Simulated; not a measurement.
# NaScO2: the cost of one run

Computed with the Python package of the program. The levels of theory stand in the script.

**1. The structure**

It takes space group R-3m (No. 166, trigonal). The conventional cell has a = 3.166 Å, b = 3.166 Å, c = 16.270 Å, α = 90.00°, β = 90.00°, γ = 120.00°. Na (site symmetry -3m) has 6 O at 2.40 Å as nearest neighbours. Sc (site symmetry -3m) is surrounded by 6 O at 2.17 Å. Around O (site symmetry 3m) lie 3 Sc at 2.17 Å and 3 Na at 2.40 Å.

The script reads nasco2.cif:

```cif
data_NaScO2
_cell_length_a 5.723087
_cell_length_b 5.723087
_cell_length_c 5.723087
_cell_angle_alpha 32.11465
_cell_angle_beta 32.11465
_cell_angle_gamma 32.11465
_symmetry_space_group_name_H-M 'P 1'
_symmetry_Int_Tables_number 1
loop_
_symmetry_equiv_pos_as_xyz
'x, y, z'
loop_
_atom_site_label
_atom_site_type_symbol
_atom_site_fract_x
_atom_site_fract_y
_atom_site_fract_z
Na1 Na    0.500000    0.500000    0.500000
Sc2 Sc    0.000000    0.000000    0.000000
O3 O    0.262000    0.262000    0.262000
O4 O    0.738000    0.738000    0.738000
```

**2. Script**

xc.py

```python
# -*- coding: utf-8 -*-
'''One structure of NaScO2 under several functionals.'''

import dft as az
from ase.io import read
from tabulate import tabulate


def main():
    atoms = read('nasco2.cif')
    nasco2 = az.Crystal.from_ase(atoms)

    model = (
        nasco2.calculation()
        .pseudopotentials('paw')  # how the cores are treated
        .basis(420, density_ratio=8)
        .kpoints(5, center='monkhorst-pack')  # symmetry reduces this mesh to its irreducible points
        .occupations('fixed')
        .initial_density(normalization='cell')
        .scf(tolerance=1e-07, max_iterations=200)  # control of the self-consistency loop
        .forces()  # eV per angstrom
        .stress()
    )

    rows = []
    for value in ['rpbe', 'pbesol', 'r2scan', 'pbe', 'blyp']:
        report = model.functional(value).run(threads=1, backend='cpu').report
        rows.append((value, report['free_energy_ev'] / len(report['lattice']['sites']), report['n_iterations'], sum(report['stress_gpa'][i][i] for i in range(3)) / 3, max(abs(f) for row in report['forces_ev_ang'] for f in row), report['n_kpoints']))

    print(tabulate(rows, headers=['functional', 'F/atom (eV)', 'iterations', 'P (GPa)', 'max force (eV/A)', 'k-points'], floatfmt='.4f', tablefmt='grid'))


if __name__ == '__main__':
    main()
```

**3. The input behind the calls**

The package turns the script's settings into the engine's input (first run):

```yaml
crystal:
  lattice:
    - [5.723087, 0.0, 0.0]
    - [4.847374680235485, 3.0424798304969785, 0.0]
    - [4.847374680235485, 1.3952124459288189, 2.7037133260954724]
  atoms:
    - { symbol: Na, position: [0.5000000000000002, 0.49999999999999994, 0.5] }
    - { symbol: Sc, position: [0.0, 0.0, 0.0] }
    - { symbol: O, position: [0.2619999999999999, 0.262, 0.262] }
    - { symbol: O, position: [0.738, 0.738, 0.7380000000000001] }
basis:
  ecutwfc: 420.0
  ecutrho_ratio: 8
kpoints:
  mp_grid:
    grid: [5, 5, 5]
    shift: [0.0, 0.0, 0.0]
hamiltonian:
  xc: rpbe
  pseudopotentials:
    kind: paw
scf:
  max_iter: 200
  convergence:
    dr2_threshold: 1.0e-07
  occupations:
    method: fixed
  initial_density:
    normalization: cell
output:
  forces: true
  stress: true
```

**4. The run**

Run with:

```
$ python xc.py
```

Q: Estimate wall time and peak memory on 1 thread of Arm Neoverse N1, shared host.

About 20 s, with a peak of 0.66 GiB.
